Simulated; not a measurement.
**Settings compared: BePd**

Launch command:

```bash
dft run input.yaml --threads 1 --pin off --max-ram 2560MiB --backend cpu --events-out ev --progress --plain --runs-dir out
```

input.yaml:

```yaml
crystal:
  lattice:
    - [2.933596, 0.010772, -0.039293]
    - [0.010772, 2.778318, 0.011989]
    - [-0.039293, 0.011989, 2.921751]
  atoms:
    - { symbol: Be, position: [0.996115, 0.992033, 0.072288] }
    - { symbol: Pd, position: [0.501943, 0.578721, 0.467857] }
kpoints:
  mp_grid: { grid: [6, 6, 6], shift: [0.5, 0.5, 0.0] }
magnetization:
  spin_polarized: false
scf:
  occupations: { method: fermi_dirac }
hamiltonian:
  pseudopotentials: { kind: paw }
  xc: pbe
basis:
  ecutwfc: 420
output:
  forces: true
  stress: true
  eigenvalues: true
```

Origin of the cell: a strained cell with displaced atoms, so it need not be a known compound.

The smearing width isn't typed, so it takes its default of 0.1 eV.

Output of this run (shortened):

```
SCF iter   1: F=—  HF=-7066.484729 eV  Δρ=3.93e-3  dr2=1.65e-3
SCF iter   2: F=—  HF=-7066.484640 eV  Δρ=2.19e-3  dr2=7.35e-4
SCF iter   3: F=—  HF=-7066.484545 eV  Δρ=6.77e-4  dr2=1.14e-4
SCF iter   4: F=—  HF=-7066.484517 eV  Δρ=1.23e-4  dr2=1.41e-6
SCF iter   5: F=—  HF=-7066.484494 eV  Δρ=2.79e-5  dr2=1.41e-7
SCF iter   6: F=-7066.484494 eV  HF=-7066.484494 eV  Δρ=6.28e-6  dr2=1.12e-8
SCF 1 converged in 6 iterations: F = -7066.484494 eV  dr2 = 1.12e-8
SCF converged after 6 iterations
Free energy (F): -7066.484494 eV
Harris-Foulkes:  -7066.484494 eV  (|F-HF|=7.99e-9)
Internal energy: -7066.464015 eV  (E = F + TS)
E sigma→0 (E₀):  -7066.474254 eV
Entropy (-TS):   -0.020480 eV (-10.240 meV/atom)
Fermi energy:    15.396195 eV
--- Per-component energies (eV) ---
  E_band       = -214.230960
  E_kinetic    = 533.482909
  E_local      = -2309.399665  (includes V_loc(G=0)·N_el)
  E_nonlocal   = 220.204168
  E_hartree    = 952.494548
  E_xc         = -188.805092
  E_vxc        = -232.967357  (∫ρ·V_xc dr)
  E_paw        = -3809.406418  (= ΣΔE_a)
  E_vpaw       = -330.543440  (= ΣTr[D̂ρ^β])
  E_aug_tail   = 0.000204  (compensation charges beyond the density's cutoff)
  E_ewald      = -2465.034668
  E_smearing   = -0.020480  (= −TS)
  Σ components = -7066.484494   (vs F -7066.484494, Δ=0.00e0)
--- Forces (eV/Å), atoms counted from 1 ---
  atom   1  Be    -0.089735     1.024998    -1.200557
  atom   2  Pd     0.089749    -1.025059     1.200749
  max |Σ_I F_I| component: 1.92e-4 eV/Å
--- Stress (GPa, compression-positive) ---
       -2.376550      -0.726442       1.786876
       -0.726442       3.310427      -6.202176
        1.786876      -6.202176      -1.659710
  P = ⅓ Tr σ = -0.2419 GPa (-2.419 kbar)
```

The same input was run again with these changes:

1. `scf.convergence.dr2_threshold` default → 0.0001
2. `scf.occupations.method` fermi_dirac → tetrahedron_uncorrected
3. `scf.algorithm` default → density_mixing; `scf.occupations.width` default → 0.001; `scf.eigensolver.kind` default → davidson
4. `scf.convergence.dr2_threshold` default → 1.0e-06; `scf.mixing.preconditioner` default → local_kerker

```csv
run,end,SCF iterations,P (GPa),max force component (eV/Å),gap on mesh (eV),moment (μB),ΔE(σ→0) (meV/atom)
base,converged,6,-0.24,1.201,none,–,0
1,converged,6,-0.24,1.201,none,–,0.00
2,converged,6,0.21,1.125,none,–,66.05
3,converged,6,-0.21,1.215,none,–,1.28
4,converged,6,-0.24,1.201,none,–,0.00
```

Energies are compared only where functional, datasets, charge and starting cell are the same.

Caveats of the base run: the k mesh is coarse if the cell is a metal.

Run 1: the SCF threshold is loose for forces.
Run 4: the SCF threshold is loose for forces.

The base run ran for 2.8 s of wall time on 1 CPU thread(s) of a shared host, from the program's own first density.
